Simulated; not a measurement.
Na₃Se: from a trial structure to a relaxed crystal

Computed with DFT PBE, scalar-relativistic, plane waves, PAW. Cutoff 420 eV, Γ-centred k mesh, Gaussian smearing, no spin polarisation in the final step.

A relaxed cell is given with its space group left out.

```yaml
crystal:
  lattice:
    - [5.95930, 0.00000, 0.00000]
    - [0.00000, 5.95930, 0.00000]
    - [0.00000, 0.00000, 5.95930]
  atoms:
    - { symbol: Na, position: [0.00000, 0.50000, 0.25000] }
    - { symbol: Na, position: [0.00000, 0.50000, 0.75000] }
    - { symbol: Na, position: [0.25000, 0.00000, 0.50000] }
    - { symbol: Na, position: [0.75000, 0.00000, 0.50000] }
    - { symbol: Na, position: [0.50000, 0.75000, 0.00000] }
    - { symbol: Na, position: [0.50000, 0.25000, 0.00000] }
    - { symbol: Se, position: [0.00000, 0.00000, 0.00000] }
    - { symbol: Se, position: [0.50000, 0.50000, 0.50000] }
```

Formation energies are uncorrected and refer to the elements' standard structures at the same level.

(1) What space group does it have?

(2) What is its formation energy per atom?

(3) Is it a metal?

## Answers

(1) Pm-3n (No. 223). Conventional cell: a = 5.959 Å. Na has 2 Na at 2.98 Å, 4 Se at 3.33 Å and 8 Na at 3.65 Å; around Se lie 12 Na at 3.33 Å.

(2) -0.51 eV/atom.

(3) Yes, bands cross the Fermi level on the 6×6×6 mesh.

The final run used a 6×6×6 mesh on its 8-atom cell and 0.10 eV smearing. For metals, differences of a few meV/atom aren't resolved. The cell came from a trial start, so Na₃Se may not exist in this structure.

Cost: 3 runs of about 2.6 core-minutes in all, on Arm Neoverse V1 (shared hosts).